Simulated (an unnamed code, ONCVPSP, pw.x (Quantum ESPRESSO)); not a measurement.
## tin: does the ONCV potential hold in the solid?

ONCVPSP 4.0.1 input, shortened (lines: element, Z, core and valence counts, functional; n l f; lmax; l rc ep ncon nbas qcut; lloc lpopt rc5 dvloc0; l nproj debl; icmod fcfact rcfact), PBE, scalar-relativistic:

```
  Sn 50.00    9    2        4      upf
    1    0    2.00
    2    0    2.00
    2    1    6.00
    3    0    2.00
    3    1    6.00
    3    2   10.00
    4    0    2.00
    4    1    6.00
    4    2   10.00
    5    0    2.00
    5    1    2.00
    2
    0    2.10    0.00    5    8    2.80
    1    2.80    0.00    4    7    3.10
    2    2.80    0.24    3    6    3.50
    4    5    1.44    0.00
    0    2    2.10
    1    2    0.60
    2    1    3.40
    1    0.30    0.00
```

Atomic tests: cutoffs needed: 14 Ha and 30 Ha (the cutoffs (Ha) at which the residual kinetic energy of the hardest occupied pseudo-wave falls to 1 and 0.1 mHa per electron); ghost test: ghosts flagged at negative energy: s at -3.7 eV; GHOST(+) flagged for p at 47.7 eV; a true bound ghost makes a file unfit for plane-wave use; configuration tests: 1 of 4 tests not solved or not reliable.

Crystal test: bcc Sn in pw.x 7.5, no spin, 12³ k-points, Fermi–Dirac smearing 0.01 Ry, cutoffs 70/280 Ry. The reference is all-electron LAPW (unnamed code) with the same functional, mesh and smearing; V0 and B0 come from Birch–Murnaghan fits to the pressures at five volumes. Errors are pseudo minus all-electron; Δ is the rms difference of the E(V) curves that follow from these fits, minima aligned, over ±6 % about the mean V0. Mesh and smearing are coarse, so the numbers serve the comparison and aren't converged zero-temperature values; the lattice is a test structure that the element need not adopt.

All-electron: a0 = 3.809 Å (V0 = 27.63 Å³/atom), B0 = 46.7 GPa.

Question: How far does the potential miss the all-electron equation of state?

Answer: mean pressure error (GPa): -1.54; a0 (Å): 3.765; a0 error (%): -1.15; B0 error (%): +4.7; Δ (meV/atom): 9.8. This is a poor potential for the solid. Note: ghosts flagged at negative energy: s at -3.7 eV; GHOST(+) flagged for p at 47.7 eV. A true bound ghost makes a file unfit for plane-wave use. Atomic configuration tests: 1 of 4 tests not solved or not reliable.

```json
{"V (Å³/atom)": "26.399", "P all-electron (GPa)": "2.38", "P pseudo (GPa)": "0.56"}
{"V (Å³/atom)": "27.093", "P all-electron (GPa)": "0.96", "P pseudo (GPa)": "-0.70"}
{"V (Å³/atom)": "27.788", "P all-electron (GPa)": "-0.26", "P pseudo (GPa)": "-1.78"}
{"V (Å³/atom)": "28.483", "P all-electron (GPa)": "-1.32", "P pseudo (GPa)": "-2.71"}
{"V (Å³/atom)": "29.177", "P all-electron (GPa)": "-2.23", "P pseudo (GPa)": "-3.52"}
```

Question: At the middle volume, how do free energy and pressure move when the wave cutoff is lowered (ecutrho kept at four times it)?

Answer:

| cutoff (Ry) | shift of F (meV/atom) | shift of P (GPa) |
| --- | --- | --- |
| 32 | +33.9 | -0.12 |
| 42 | +27.9 | -0.14 |
| 56 | +7.5 | -0.18 |

The run at the middle volume (72 k-points, 6 iterations) took about 12 s on one core of a shared host (Intel(R) Xeon(R) Platinum 8488C, 96 threads, 744 GiB, load 47).
